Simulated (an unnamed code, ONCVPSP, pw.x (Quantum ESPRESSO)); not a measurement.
**From atom to crystal: ONCV potential for chlorine (Cl)**

```
Element                 : Cl (Z = 17)
Generator               : ONCVPSP 4.0.1.1 (patched build)
Type                    : optimised norm-conserving Vanderbilt (ONCV)
Functional              : LDA (Perdew-Wang 92)
Relativity              : scalar-relativistic
Frozen core             : [Ne]
Valence charge          : 7
Reference configuration : 3s2 3p5
Partial waves           : 3s: rc 1.30 bohr, ncon 4, nbas 7, qcut 4 1/bohr, 1 projector; 3p: rc 1.30 bohr, ncon 4, nbas 7, qcut 6.8 1/bohr, 1 projector; d scattering state at 0.02 Ha: rc 1.30 bohr, ncon 3, nbas 8, qcut 8.5 1/bohr, 2 projectors, debl 2.7 Ha
Local potential         : polynomial inside 1.10 bohr (lpopt 5, dvloc0 0 Ha)
Core correction         : Teter function, fcfact 4.8, rcfact 1
```

Atomic tests: cutoffs needed: 57 Ha and 71 Ha (the cutoffs (Ha) at which the residual kinetic energy of the hardest occupied pseudo-wave falls to 1 and 0.1 mHa per electron); ghost test: no bound ghost flagged; GHOST(+) flagged for s at 53.9 eV; largest excitation error: +152 meV (all-electron minus pseudo) for 3s2 3p2, out of 4 test configurations.

Crystal test: bcc Cl in pw.x 7.5, no spin, 14³ k-points, Fermi–Dirac smearing 0.01 Ry, cutoffs 165/660 Ry. The reference is all-electron LAPW (unnamed code) with the same functional, mesh and smearing; V0 and B0 come from Birch–Murnaghan fits to the pressures at five volumes. Errors are pseudo minus all-electron; Δ is the rms difference of the E(V) curves that follow from these fits, minima aligned, over ±6 % about the mean V0. Mesh and smearing are coarse, so the numbers serve the comparison and aren't converged zero-temperature values; the lattice is a test structure that the element need not adopt.

All-electron: a0 = 3.332 Å (V0 = 18.50 Å³/atom), B0 = 53.3 GPa.

**Question.** How far does the potential miss the all-electron equation of state?

**Answer.** mean pressure error (GPa): -0.27; a0 (Å): 3.327; a0 error (%): -0.17; B0 error (%): +0.7; Δ (meV/atom): 1.1.

```
V (Å³/atom)  P all-electron (GPa)  P pseudo (GPa)
     17.704                  2.62            2.30
     18.170                  1.01            0.72
     18.636                 -0.38           -0.64
     19.102                 -1.57           -1.82
     19.568                 -2.59           -2.82
```

**Question.** At the middle volume, how do free energy and pressure move when the wave cutoff is lowered (ecutrho kept at four times it)?

**Answer.**

```
cutoff (Ry)  shift of F (meV/atom)  shift of P (GPa)
         74                 +157.4             +0.05
         99                 +109.2             -2.03
        132                  +14.6             -0.98
```

Input at the middle volume:

```
&control
  calculation='scf', prefix='x', pseudo_dir='./', outdir='./tmp', tstress=.true., disk_io='none'
/
&system
  ibrav=0, nat=1, ntyp=1, ecutwfc=165, ecutrho=660, nbnd=11,
  occupations='smearing', smearing='fd', degauss=0.01
/
&electrons
  conv_thr=1e-09, mixing_beta=0.4, electron_maxstep=70
/
ATOMIC_SPECIES
Cl 1.0 Cl.UPF
CELL_PARAMETERS angstrom
  -1.67018368 1.67018368 1.67018368
  1.67018368 -1.67018368 1.67018368
  1.67018368 1.67018368 -1.67018368
ATOMIC_POSITIONS crystal
Cl 0.0000 0.0000 0.0000
K_POINTS automatic
14 14 14 0 0 0
```

```bash
pw.x < Cl.scf.in > Cl.scf.out
```

Lines of the output:

```
Message from routine setup:
     using ibrav=0 with symmetry is DISCOURAGED, use correct ibrav instead
     lattice parameter (alat)  =       5.4667  a.u.
     unit-cell volume          =     125.7620 (a.u.)^3
     number of electrons       =         7.00
     number of Kohn-Sham states=           11
     kinetic-energy cutoff     =     165.0000  Ry
     charge density cutoff     =     660.0000  Ry
     scf convergence threshold =      1.0E-09
     Exchange-correlation= SLA  PW   NOGX NOGC
     number of k points=   104  Fermi-Dirac smearing, width (Ry)=  0.0100
     iteration #  1     ecut=   165.00 Ry     beta= 0.40
     total energy              =     -30.68708964 Ry
     estimated scf accuracy    <       0.00032515 Ry
     iteration #  2     ecut=   165.00 Ry     beta= 0.40
     total energy              =     -30.68710117 Ry
     estimated scf accuracy    <       0.00006716 Ry
     iteration #  3     ecut=   165.00 Ry     beta= 0.40
     total energy              =     -30.68710835 Ry
     estimated scf accuracy    <       0.00000459 Ry
     iteration #  4     ecut=   165.00 Ry     beta= 0.40
     total energy              =     -30.68710856 Ry
     estimated scf accuracy    <          7.0E-09 Ry
     iteration #  5     ecut=   165.00 Ry     beta= 0.40
     the Fermi energy is     4.8997 ev
!    total energy              =     -30.68710858 Ry
     estimated scf accuracy    <          6.3E-10 Ry
     smearing contrib. (-TS)   =      -0.00663344 Ry
     The total energy is F=E-TS. E is the sum of the following terms:
     one-electron contribution =       1.08881218 Ry
     hartree contribution      =       2.97011530 Ry
     xc contribution           =      -6.48976395 Ry
     ewald contribution        =     -28.24963866 Ry
     convergence has been achieved in   5 iterations
          total   stress  (Ry/bohr**3)                   (kbar)     P=       -6.44
     Message from routine punch:
     Nothing written, as per user request (disk_io='none')
```

The run at the middle volume (104 k-points, 5 iterations) took about 47 s on one core of a shared host (Neoverse-V2, 192 threads, 742 GiB, load 95).
